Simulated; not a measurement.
Input for the program (plane-wave DFT, PAW):

```yaml
crystal:
  lattice:
    - [4.2160709319, 0.0, 0.0]
    - [-2.108035466, 3.6512245312, 0.0]
    - [0.0, 0.0, 46.951746197]
  atoms:
    - { symbol: La, position: [0.0, 0.0, 0.4315863221] }
    - { symbol: Se, position: [0.3333333333, 0.6666666667, 0.4648575371] }
    - { symbol: Br, position: [0.3333333333, 0.6666666667, 0.3884400055] }
    - { symbol: La, position: [0.3333333333, 0.6666666667, 0.5782887796] }
    - { symbol: Se, position: [0.0, 0.0, 0.6115599945] }
    - { symbol: Br, position: [0.0, 0.0, 0.5351424629] }
  periodic: [true, true, false]
basis:
  ecutwfc: 420
kpoints:
  mp_grid: { grid: [9, 9, 1] }
  band_path:
    path:
      - [0, 0, 0]
      - [0.5, 0, 0]
      - [0.3333333333333, 0.3333333333333, 0]
      - [0, 0, 0]
    npoints: 8
hamiltonian:
  xc: pbe
  dispersion: d3bj
scf:
  occupations: { method: gaussian, width: 0.02 }
output:
  forces: true
  stress: true
  eigenvalues: true
  write_density: true
  write_potential: true
  elf: true
  volumetric_format: npy
relax:
  adjacent_minimum: "off"
  f_tol: 0.01
  max_steps: 50
  constraints: [{ sites: [0, 3], fix: xy }]
```

Command:
```bash
dft run input.yaml --threads 8 --pin off --max-ram 14336MiB --backend cpu --events-out ev --progress --plain --runs-dir out
```

Method: DFT PBE+D3(BJ), scalar-relativistic, plane waves, PAW.

Abridged output:

```
Warning: output.stress: scf.convergence.dr2_threshold = 1e-7 eV (the SCF's general default) is looser than the 6e-10 eV advised for a printed stress (1e-10 eV for each atom of the cell: 6). ...
Pseudopotentials: kind: paw
Pseudopotential: La, paw, valence charge 11, recommended cutoff 420 eV (normal)
Pseudopotential: Se, paw, valence charge 16, recommended cutoff 420 eV (normal)
Pseudopotential: Br, paw, valence charge 7, recommended cutoff 420 eV (normal)
Functional definition: PBE
Crystal: 6 atoms, lattice volume = 722.767 Å³
Basis set: ecut = 420 eV, 14047 PW (Γ), exchange–correlation on 60×60×640 points (8 copies of the dense FFT grid, shifted against one another)
Bands: 41, of which v1, the nominal top of the filled ones, is band 34 counted from 1 (33 counted from 0)
Symmetry: 6 space group operations
Space group: P3m1 (ITA 156), of the structure as read, at distance tolerance 9.0e-5 Å
k-points: 12 of 81 (time reversal used)
Initial density: superposition of atomic densities (neutral atoms: chi_scale 0, normalization atom), corrected by the library's trained network
Initial wavefunctions: pseudopotential atomic-orbital guess
Functional: x = pbe(κ = 0.804, μ = 0.21951497), c = pbe(β = 0.06672455)
SCF iter   1: F=—  HF=-29016.842643 eV  |F-HF|=—  |Δ(HF+E_count)|=         —  Δρ=1.45e-3  dr2=1.48e-2  ethr=1.77e-3  ⟨swp⟩=12.2  Hψ=2713  notcnv=0
SCF iter   2: F=—  HF=-29016.847323 eV  |F-HF|=—  |Δ(HF+E_count)|=   4.68e-3  Δρ=7.60e-4  dr2=4.13e-3  ethr=2.17e-5  ⟨swp⟩=5.2  Hψ=1279  notcnv=0  defer=30
SCF iter   3: F=—  HF=-29016.849685 eV  |F-HF|=—  |Δ(HF+E_count)|=   2.36e-3  Δρ=4.21e-4  dr2=3.62e-3  ethr=6.08e-6  ⟨swp⟩=4.6  Hψ=866  notcnv=0  defer=30
SCF iter   4: F=—  HF=-29016.850040 eV  |F-HF|=—  |Δ(HF+E_count)|=   3.55e-4  Δρ=1.10e-4  dr2=7.30e-5  ethr=5.33e-6  ⟨swp⟩=2.8  Hψ=685  notcnv=0  defer=30
SCF iter   5: F=—  HF=-29016.849939 eV  |F-HF|=—  |Δ(HF+E_count)|=   1.01e-4  Δρ=3.32e-5  dr2=1.42e-5  ethr=1.07e-7  ⟨swp⟩=4.2  Hψ=1204  notcnv=0  defer=30
   ...
SCF converged after 4 iterations
Free energy (F): -29016.863652 eV
Harris-Foulkes:  -29016.863652 eV  (|F-HF|=7.76e-9)
Internal energy: -29016.863652 eV  (E = F + TS)
E sigma→0 (E₀):  -29016.863652 eV
Fermi energy:    -5.538103 eV
--- Per-component energies (eV) ---
  E_band       = -1800.385301
  E_kinetic    = 888.479403
  E_local      = -213773.178934  (includes V_loc(G=0)·N_el)
  E_nonlocal   = -859.612518
  E_hartree    = 106177.780849
  E_xc         = -1016.937647
  E_vxc        = -699.466987  (∫ρ·V_xc dr)
  E_paw        = -19149.009377  (= ΣΔE_a)
  E_vpaw       = 287.836567  (= ΣTr[D̂ρ^β])
  E_aug_tail   = -0.001191  (compensation charges beyond the density's cutoff)
  E_ewald      = 98717.102018
  E_disp       = -1.486256  (pairwise vdW)
  E_smearing   =  0.000000  (= −TS)
--- Forces (eV/Å), atoms counted from 1 ---
  atom   1  La     0.00000000     0.00000000     0.00144595
  atom   2  Se     0.00000000     0.00000000    -0.00041474
  atom   3  Br     0.00000000     0.00000000    -0.00145448
  atom   4  La     0.00000000     0.00000000     0.00299099
  atom   5  Se     0.00000000     0.00000000    -0.00166810
  atom   6  Br     0.00000000     0.00000000    -0.00090760
--- 2D stress c σ (N/m, compression-positive) ---
        0.067550       0.000000       0.000000
        0.000000       0.067550       0.000000
        0.000000       0.000000       0.000000
  P = ½ c Tr σ = 0.0676 N/m
--- Band table (eV; the first three rows of 12) ---
  k-point 0: bands = ["-52.2084", "-52.2084", "-52.2027", "-52.2027", "-52.2009", "-51.6836", "-51.6836", "-51.6784", "-51.6784", "-51.6771", "-38.4584", "-37.9492", "-22.5514", "-22.0551", "-22.0333", "-22.0333", "-21.5247", "-21.5247", "-20.6554", "-20.2085", "-17.2775", "-16.7342", "-9.7551", "-9.1945", "-8.6225", "-8.6225", "-8.2036", "-8.2036", "-7.5048", "-7.5048", "-7.4921", "-6.9609", "-6.9609", "-6.7216", "-4.3856", "-3.8797", "-3.7261", "-3.7261", "-3.7205", "-3.5951", "-3.5951"]
  k-point 1: bands = ["-52.2084", "-52.2084", "-52.2027", "-52.2027", "-52.2009", "-51.6836", "-51.6835", "-51.6784", "-51.6784", "-51.6771", "-38.4539", "-37.9447", "-22.5151", "-22.1386", "-22.0466", "-22.0184", "-21.6312", "-21.5380", "-20.6187", "-20.1708", "-17.2582", "-16.7155", "-9.6832", "-9.1632", "-8.7931", "-8.6383", "-8.3750", "-8.2226", "-7.7039", "-7.4891", "-7.3379", "-7.1139", "-6.9470", "-6.6456", "-4.3208", "-3.8166", "-3.7574", "-3.7513", "-3.7180", "-3.5980", "-3.5977"]
  k-point 2: bands = ["-52.2084", "-52.2083", "-52.2027", "-52.2027", "-52.2008", "-51.6836", "-51.6835", "-51.6784", "-51.6784", "-51.6771", "-38.4423", "-37.9331", "-22.4232", "-22.3660", "-22.0800", "-21.9306", "-21.8547", "-21.5714", "-20.5645", "-20.1162", "-17.2128", "-16.6706", "-9.5440", "-9.1570", "-9.1117", "-8.7277", "-8.7006", "-8.2884", "-7.8749", "-7.4266", "-7.4078", "-7.1205", "-6.8897", "-6.5803", "-4.4185", "-3.9111", "-3.8042", "-3.7471", "-3.7290", "-3.6290", "-3.6074"]
--- Relaxed structure (5 steps of the walk, 5 accepted, 0 SCFs on fresh bases) ---
  F+E_penalty+E_count = -29016.86365196 eV   max|allowed force component| = 2.992e-3 eV/Å
  cell:  # Å, volume = 722.7668 Å³
    - [4.21607093, 0.0, 0.0]
    - [-2.10803546, 3.65122453, 0.0]
    - [0.0, 0.0, 46.951746197]
  atoms:
    - { symbol: La, position: [0.0, 0.0, 0.43500600] }
    - { symbol: Se, position: [0.33333333, 0.66666666, 0.46811971] }
    - { symbol: Br, position: [0.33333333, 0.66666666, 0.39188774] }
    - { symbol: La, position: [0.33333333, 0.66666666, 0.57480523] }
    - { symbol: Se, position: [0.0, 0.0, 0.60807124] }
    - { symbol: Br, position: [0.0, 0.0, 0.53198515] }
```

The relaxation met its thresholds.

Time: 39 s on 8 threads of Intel(R) Xeon(R) Platinum 8175M CPU @ 2.50GHz (Skylake/Cascade Lake), on a shared host.

Spin-orbit coupling is left out, which matters for the bands of heavy elements. Empty f levels come out too low without a Hubbard U and can form the conduction band's edge or flat bands above it. The sheet is a generated trial structure of the 1H type, which may not exist.
